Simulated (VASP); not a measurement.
# HfS₂: layer in an electric field

HfS₂, sheet, 3 atoms in the cell. SCAN; PAW potentials S, Hf_pv (PBE set).

Crystal: single layer, 1T (octahedral); Vacuum (Å): 14; k-point spacing in the plane (1/Å): 0.16; In-plane mesh in multiples of three: yes; Starting cell: layer relaxed first with the same functional; Layers: 1; Field step (eV/Å): 0.05.

## Input

INCAR.step1:
```
PREC     = Accurate       # precision mode
ENCUT    = 470            # plane-wave cutoff, eV
EDIFF    = 1E-8           # SCF threshold, eV
ISMEAR   = 0              # smearing method
SIGMA    = 0.02           # smearing width, eV
LREAL    = F              # projectors in reciprocal space
LASPH    = T              # aspherical terms in the spheres
ALGO     = Normal         # electronic algorithm
NELM     = 150            # most SCF steps
LWAVE    = F              # write WAVECAR
LCHARG   = F              # write CHGCAR
METAGGA  = SCAN           # meta-GGA
LMIXTAU  = T            
KPAR     = 4            
LDIPOL   = T            
IDIPOL   = 3            
DIPOL    = 0.5 0.5 0.5  
AMIN     = 0.01         
EFIELD   = -0.05         
```

INCAR.step2, as INCAR.step1 but for:
```
- EFIELD = -0.05
```

INCAR.step3 changes the same tag again: EFIELD = 0.05.

KPOINTS:
```
Automatic mesh
0
Gamma
  15 15 1
  0 0 0
```

POSCAR:
```
HfS2
1.0
    3.6270450903      0.0000000000      0.0000000000
   -1.8135225452      3.1411131889      0.0000000000
    0.0000000000      0.0000000000     16.8471077357
S Hf
2 1
Direct
    0.0000000000      1.0000000000      0.4155015870
    0.3333333334      0.6666666666      0.5844984130
    0.6666666667      0.3333333333      0.4999999888
```

Commands (each step's output is kept before the next begins):
```
cat potpaw_PBE.64/S/POTCAR potpaw_PBE.64/Hf_pv/POTCAR > POTCAR
cp INCAR.step1 INCAR
mpirun -np 4 vasp_std > vasp.out
rm WAVECAR CHG
cp INCAR.step2 INCAR
mpirun -np 4 vasp_std > vasp.out
rm WAVECAR CHG
cp INCAR.step3 INCAR
mpirun -np 4 vasp_std > vasp.out
```

## Result

- Polarisability along the normal (Å³ per cell): 4.17
- 4 pi alpha over area (Å): 4.59

Field series:

| EFIELD (eV/Å) | dipole along z (e Å, as printed) | gap on the mesh (eV) |
|---|---|---|
| -0.050 | -0.0145 | 1.647 |
| 0.000 | 0.0000 | 1.647 |
| 0.050 | 0.0145 | 1.647 |

Limits: The ions are held, so this is the electronic part of the response.

VASP 6.6.1 took 694 s on 4 cores (Intel Xeon Platinum 8488C (Sapphire Rapids)), a shared host.
